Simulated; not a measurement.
# CdCu₂SnTe₄: reading a single point

```yaml
crystal:
  lattice:
    - [0.00000, 6.13916, 0.00000]
    - [6.13916, 0.00000, 0.00000]
    - [3.06958, 3.06958, -6.00051]
  atoms:
    - { symbol: Te, position: [0.39975, 0.39975, 0.72470] }
    - { symbol: Te, position: [0.60025, 0.12445, 0.27530] }
    - { symbol: Te, position: [0.87555, 0.87555, 0.72470] }
    - { symbol: Te, position: [0.12445, 0.60025, 0.27530] }
    - { symbol: Sn, position: [0.50000, 0.50000, 0.00000] }
    - { symbol: Cd, position: [0.00000, 0.00000, 0.00000] }
    - { symbol: Cu, position: [0.75000, 0.25000, 0.50000] }
    - { symbol: Cu, position: [0.25000, 0.75000, 0.50000] }
```

Single point with a composed functional ({exchange: pbe, correlation: pbe, exx: {coeff: 0.348, omega: 0.265}}), no spin polarisation. Cutoff 420 eV, PAW datasets, 4×4×4 Γ-centred k mesh, fermi-dirac filling (width 0.1 eV).

**Question.** Which orbitals make up the band edges?

**Answer.** Within 0.7 eV of the edges, the states project mainly on Te p (75 %) and Cu d (17 %) below the gap and on Te p (47 %) and Sn s (26 %) above it.

**Question.** Which atom feels the largest force, and which way?

**Answer.** The largest is on Te1 (and as large on other atoms): 0.94 eV/Å, components (-0.58, -0.58, 0.45). It makes 73° with the line to a nearest neighbour, Cu7 at 2.56 Å.

**Question.** What does the stress say?

**Answer.** The pressure is 4.9 GPa (compression positive), so with the atoms held at these fractions the cell would first expand; the forces are large, so a full relaxation may end otherwise.

**Question.** What is the band gap?

**Answer.** The gap is 1.44 eV, direct at the points sampled.

**Question.** Describe some of the short contacts.

**Answer.** Te–Cu at 2.56 Å: least valence density 0.40 e/Å³ and ELF 0.31 there. Te–Sn at 2.64 Å: least valence density 0.51 e/Å³ and ELF 0.64 there. Te–Cd at 2.81 Å: least valence density 0.34 e/Å³ and ELF 0.27 there. These are pseudo-fields; inside the PAW spheres they differ from the all-electron ones.

Origin: a known structure type with other elements, at an estimated volume, so it need not be a known compound. Caveats: no spin-orbit coupling, which can shift this gap by tenths of an eV; the exchange threshold is loose for a stress; the SCF threshold is loose for a stress.

The run behind this (8 atoms in its input) took 19 min of wall time on 2 threads of Arm Neoverse V1, with a peak memory of 3.7 GiB. The command was `dft run input.yaml --threads 2 --pin off --max-ram 5120MiB --backend cpu --events-out ev --progress --plain --runs-dir out`. The host was shared with other jobs. The program was a development build.
